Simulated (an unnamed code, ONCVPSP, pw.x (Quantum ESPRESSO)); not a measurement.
# Equation-of-state test of one ONCV potential (lithium (Li))

* Element: Li
* Generator: ONCVPSP 4.0.1
* Type: optimised norm-conserving Vanderbilt (ONCV)
* Functional: PBEsol
* Relativity: scalar-relativistic
* Frozen core: [He]
* Valence charge: 1
* Reference configuration: 2s1
* Partial waves: 2s: rc 2.60 bohr, ncon 4, nbas 8, qcut 3 1/bohr, 1 projector; p scattering state at 0.02 Ha: rc 2.75 bohr, ncon 5, nbas 8, qcut 2.5 1/bohr, 1 projector; d scattering state at 0.27 Ha: rc 2.20 bohr, ncon 4, nbas 8, qcut 4.1 1/bohr, 2 projectors, debl 2.3 Ha
* Local potential: polynomial inside 1.65 bohr (lpopt 5, dvloc0 4 Ha)
* Core correction: Teter function fitted to the true core (icmod 2), fcfact 0.7

In the p channel the program set the typed energies aside and used 0.050 Ha.

Crystal test: bcc Li in pw.x 7.5, no spin, 13³ k-points, Fermi–Dirac smearing 0.01 Ry, cutoffs 50/200 Ry. The reference is all-electron LAPW (unnamed code) with the same functional, mesh and smearing; V0 and B0 come from Birch–Murnaghan fits to the pressures at five volumes. Errors are pseudo minus all-electron; Δ is the rms difference of the E(V) curves that follow from these fits, minima aligned, over ±6 % about the mean V0. Mesh and smearing are coarse, so the numbers serve the comparison and aren't converged zero-temperature values; the lattice is a test structure that the element need not adopt.

All-electron: a0 = 3.435 Å (V0 = 20.26 Å³/atom), B0 = 13.6 GPa.

How far does the potential miss the all-electron equation of state?

mean pressure error (GPa): -0.70. The pressure does not cross zero within the volumes sampled, so no fit is given. This is a poor potential for the solid.

```csv
V (Å³/atom),P all-electron (GPa),P pseudo (GPa)
19.330,0.69,-0.12
19.838,0.30,-0.45
20.347,-0.06,-0.75
20.856,-0.37,-1.02
21.364,-0.66,-1.26
```

At the middle volume, how do free energy and pressure move when the wave cutoff is lowered (ecutrho kept at four times it)?

```json
{"cutoff (Ry)": "22", "shift of F (meV/atom)": "+4.0", "shift of P (GPa)": "+0.04"}
{"cutoff (Ry)": "30", "shift of F (meV/atom)": "+3.1", "shift of P (GPa)": "+0.01"}
{"cutoff (Ry)": "40", "shift of F (meV/atom)": "+1.0", "shift of P (GPa)": "-0.02"}
```

The run at the middle volume (84 k-points, 4 iterations) took about 3.8 s on one core of a shared host (Intel(R) Xeon(R) Platinum 8375C CPU @ 2.90GHz, 128 threads, 992 GiB, load 54).
